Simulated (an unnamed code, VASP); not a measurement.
# MgTe: VASP beside the unnamed code

Contents of POSCAR:

```
MgTe
1.0
   -0.1088997965      2.8665044791      2.8665044791
    2.8665044791     -0.1088997965      2.8665044791
    2.8665044791      2.8665044791     -0.1088997965
Mg Te
1 1
Direct
    0.0000000000      0.0000000000      0.0000000000
    0.5000000000      0.5000000000      0.5000000000
```

Contents of INCAR.step1:

```
  PREC = Accurate
  ENCUT = 520
  ISMEAR = -1
  SIGMA = 0.02
  LREAL = False
  LASPH = True
  NELM = 60
  NBANDS = 11
  GGA = PE
  ALGO = Normal
  EDIFF = 1E-4
  LWAVE = True
  LCHARG = False
```

File INCAR.step2:

```
  PREC = Accurate
  ENCUT = 520
  EDIFF = 1E-6
  ISMEAR = -1
  SIGMA = 0.02
  LREAL = False
  LASPH = True
  NELM = 60
  ALGO = Normal
  ISIF = 2
  LWAVE = False
  LCHARG = True
  METAGGA = R2SCAN
  LMIXTAU = True
  LELF = True
  LVHAR = True
  NBANDS = 11
  ISTART = 1
```

KPOINTS

```
regular mesh
0
Gamma
  8 8 8
```

Input for the unnamed code:

```yaml
crystal:
  lattice:
    - [-0.1088997965, 2.8665044791, 2.8665044791]
    - [2.8665044791, -0.1088997965, 2.8665044791]
    - [2.8665044791, 2.8665044791, -0.1088997965]
  atoms:
    - { symbol: Mg, position: [0.0, 0.0, 0.0] }
    - { symbol: Te, position: [0.5, 0.5, 0.5] }
kpoints:
  mp_grid: { grid: [8, 8, 8] }
  band_path:
    path:
      - [0.0, 0.0, 0.0]
      - [0.5, 0.0, 0.5]
      - [0.625, 0.25, 0.625]
      - [0.375, 0.375, 0.75]
      - [0.5, 0.5, 0.5]
      - [0.5, 0.25, 0.75]
      - [0.075, 0.075, 0.15]
    npoints: 1
hamiltonian:
  xc: r2scan
scf:
  occupations: { method: fermi_dirac, width: 0.02 }
  n_extra_bands: 4
output:
  forces: true
  stress: true
  eigenvalues: true
```

Change from the starting cell: shear_111 strain -5.5%.

Alike in both runs: task single point; functional r2SCAN; k mesh 8 × 8 × 8; occupations fermi-dirac, width 0.02 eV; no spin polarisation.

|  | VASP | unnamed code |
| --- | --- | --- |
| version | VASP 6.6.1 | unnamed code |
| potentials or method | VASP PAW PBE potentials, release 64 (Mg, Te) | plane waves, PAW |
| plane-wave cutoff (eV) | 520 | 500 |
| valence electrons in the cell | 8 | 26 |

The unnamed code gave:

```
pressure (GPa)                                  : 3.1
largest component of the traceless stress (GPa) : 1.30
```

**Question.** Which values does VASP return?

**Answer.** Pressure (GPa): 3.0; largest component of the traceless stress (GPa): 1.31.

The two sets of potentials don't hold the same shells in valence.

Caveats: the PAW data sets were made with another functional, which shifts forces and pressure a little (VASP); spin-orbit coupling is left out, which moves the levels of the heavy elements. A k mesh can miss the band edges.
